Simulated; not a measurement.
## Structure optimisation: iron, simple cubic

Theory: DFT, revPBE, plane waves (420 eV) with PAW, scalar-relativistic. The PAW files were generated under PBE, with cores re-solved for the functional.

k-point mesh 13×13×13, Fermi-Dirac smearing 0.05 eV, starting moments 2.50 μB. Cell and atoms relax.

Starting structure:

```cif
data_structure
_symmetry_space_group_name_H-M 'P 1'
_symmetry_Int_Tables_number 1
_cell_length_a 2.3343
_cell_length_b 2.3343
_cell_length_c 2.3343
_cell_angle_alpha 90.000
_cell_angle_beta 90.000
_cell_angle_gamma 90.000
_cell_volume 12.72
loop_
_atom_site_label
_atom_site_type_symbol
_atom_site_fract_x
_atom_site_fract_y
_atom_site_fract_z
_atom_site_occupancy
Fe1 Fe 0.00000 0.00000 0.00000 1
```

Q: The pressure at the start is 10.8 GPa. By how much does the volume change?

A: From 12.72 to 13.68 Å³ per atom, 7.5 %. The final cell has a = 2.391 Å.

Q: How much energy does the relaxation gain?

A: 30.3 meV per atom.

Path of the relaxation (the plane waves are chosen anew near the end, which can shift the energy a little):

```
step  E − E(final) (meV/atom)  V (Å³/atom)  P (GPa)  max force (eV/Å)
   0                    30.30       12.719    10.80             0.000
   1                     7.49       13.191     4.99             0.000
   2                     0.63       13.625     0.44             0.000
   3                     0.59       13.668     0.04             0.000
   4                     0.00       13.668     0.08             0.000
   5                     0.00       13.677     0.00             0.000
   6                     0.00       13.677     0.00             0.000
```

Q: Which magnetic state does it end in?

A: ferromagnetic, net 2.46 μB per atom; moments 2.45 μB.

Cost: the revPBE relaxation behind this took 4.8 s of wall time on 2 threads of AMD EPYC 9R45 (Zen 5). The command was `dft run input.yaml --threads 2 --pin off --max-ram 5120MiB --backend cpu --events-out ev --progress --plain --runs-dir out`. The host was shared, and the program was a development build.
